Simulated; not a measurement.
³³S NMR of the central transition in Rb2WS4

Cell: a COD entry whose atoms were relaxed with PBE, the cell held.

Space group Pnma (No. 62); a = 9.6254, b = 7.0218, c = 12.3761 Å.

| site | Wyckoff | site symmetry | x | y | z |
| --- | --- | --- | --- | --- | --- |
| Rb1 | 4c | .m. | 0.4593 | 0.2500 | 0.1656 |
| Rb5 | 4c | .m. | 0.6592 | 0.2500 | 0.6083 |
| W | 4c | .m. | 0.2480 | 0.2500 | 0.5733 |
| S13 | 4c | .m. | 0.2877 | 0.2500 | 0.3983 |
| S17 | 8d | 1 | 0.3448 | 0.9967 | 0.6451 |
| S25 | 4c | .m. | 0.0225 | 0.2500 | 0.6078 |

One atom of each set is listed.

Computed with an electronic-structure code: DFT, r2SCAN, plane waves and PAW, scalar-relativistic, 500 eV cutoff, Γ-centred 3×4×3 k-points, Fermi–Dirac smearing 0.02 eV.

³³S has I = 3/2 and Q = -69.40 mb (Pyykkö 2018); at 21.1 T its Larmor frequency is ν₀ = 69.0 MHz. Only the quadrupole interaction is simulated: positions count from each site's isotropic chemical shift, and J coupling is left out, as are shift anisotropy and dipolar coupling, which fast spinning averages.

Q: Give C_Q, η, the quadrupolar product P_Q = |C_Q|(1 + η²/3)^½, the second-order isotropic shift and the breadth of the pattern (fast magic-angle spinning) for each S site.

A: 

| site | first shell | C_Q (MHz) | η | P_Q (MHz) | δ_QIS (ppm) | breadth (kHz) |
| --- | --- | --- | --- | --- | --- | --- |
| S13 | 1 W at 2.20 Å; also 2 Rb at 3.26–3.32 Å | -2.02 | 0.14 | 2.02 | -21.5 | 3.30 |
| S17 | 1 W at 2.20 Å | -0.936 | 0.65 | 1.000 | -5.24 | 0.835 |
| S25 | 1 W at 2.21 Å | -2.09 | 0.05 | 2.09 | -22.9 | 3.44 |

δ_QIS = −(ν_Q²/30ν₀²)[I(I+1) − 3/4](1 + η²/3) × 10⁶ ppm with ν_Q = 3|C_Q|/[2I(2I−1)]; it falls as 1/B₀² in ppm, and the breadth as 1/B₀ in kHz.

At S13 and S25 V_zz points along its bond to W (within 10°) in each case.

The largest force is 0.3 eV/Å, so the atoms aren't at the calculated equilibrium and relaxing them would move these values. Without spin–orbit coupling the gradients at and beside W can be off by some per cent, at some sites by more.

Time and hardware: the run behind this (28 atoms in its input) took 3.9 min (wall time) on one thread of Intel Xeon Platinum 8259CL (Skylake/Cascade Lake). Launch command: `dft run input.yaml --threads 1 --pin off --max-ram 3072MiB --backend cpu --events-out ev --progress --plain --runs-dir out`. The host was shared, and the program was a development build.
